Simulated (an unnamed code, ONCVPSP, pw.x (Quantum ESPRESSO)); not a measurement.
## pw.x on diamond P: one setting changed

Potential: optimised norm-conserving Vanderbilt (ONCV), ONCVPSP 4.0.1.1 (patched build), LDA (Perdew-Wang 92); core [Ne], reference 3s2 3p3; waves: 3s: rc 1.55 bohr, ncon 3, nbas 7, qcut 4 1/bohr, 2 projectors, debl 3.7 Ha; 3p: rc 1.70 bohr, ncon 4, nbas 8, qcut 4.6 1/bohr, 2 projectors, debl 2.2 Ha; d scattering state at 0.15 Ha: rc 1.65 bohr, ncon 4, nbas 7, qcut 5.7 1/bohr, 2 projectors, debl 3 Ha; local part: polynomial inside 1.15 bohr (lpopt 5, dvloc0 -1 Ha); core correction: none.

The reference run (k-mesh 9³, cutoffs 125/500 Ry, Fermi–Dirac 0.01 Ry, mixing_beta 0.4, conv_thr 1e-9, no spin) gives -0.37 GPa at 19.134 Å³/atom, where all-electron LAPW gives -0.12 GPa. This run, with its own iteration cap, changes ecutrho/ecutwfc to 1, a wrong or extreme entry chosen on purpose.

```
&control
  calculation='scf', prefix='x', pseudo_dir='./', outdir='./tmp', tstress=.true., disk_io='none'
/
&system
  ibrav=0, nat=2, ntyp=1, ecutwfc=125, ecutrho=125, nbnd=12,
  occupations='smearing', smearing='fd', degauss=0.01
/
&electrons
  conv_thr=1e-09, mixing_beta=0.4, electron_maxstep=70
/
ATOMIC_SPECIES
P 1.0 P.UPF
CELL_PARAMETERS angstrom
  0.00000000 2.67466004 2.67466004
  2.67466004 0.00000000 2.67466004
  2.67466004 2.67466004 0.00000000
ATOMIC_POSITIONS crystal
P 0.0000 0.0000 0.0000
P 0.2500 0.2500 0.2500
K_POINTS automatic
9 9 9 0 0 0
```

```bash
pw.x < P.scf.in > P.scf.out
```

Question: How does the run end?

Answer: It stops with "set_cutoff: ecutrho <= ecutwfc?!?".

```
Error in routine set_cutoff (1):
     ecutrho <= ecutwfc?!?
```

Run time: one of the runs behind this, made with ONCVPSP, took 3.8 s of wall time on one thread of Arm Neoverse N1. The command was `oncvpsp.x < P.dat > P.out`. The host was shared with other jobs, which can slow a run. Quantum ESPRESSO was version 7.5.
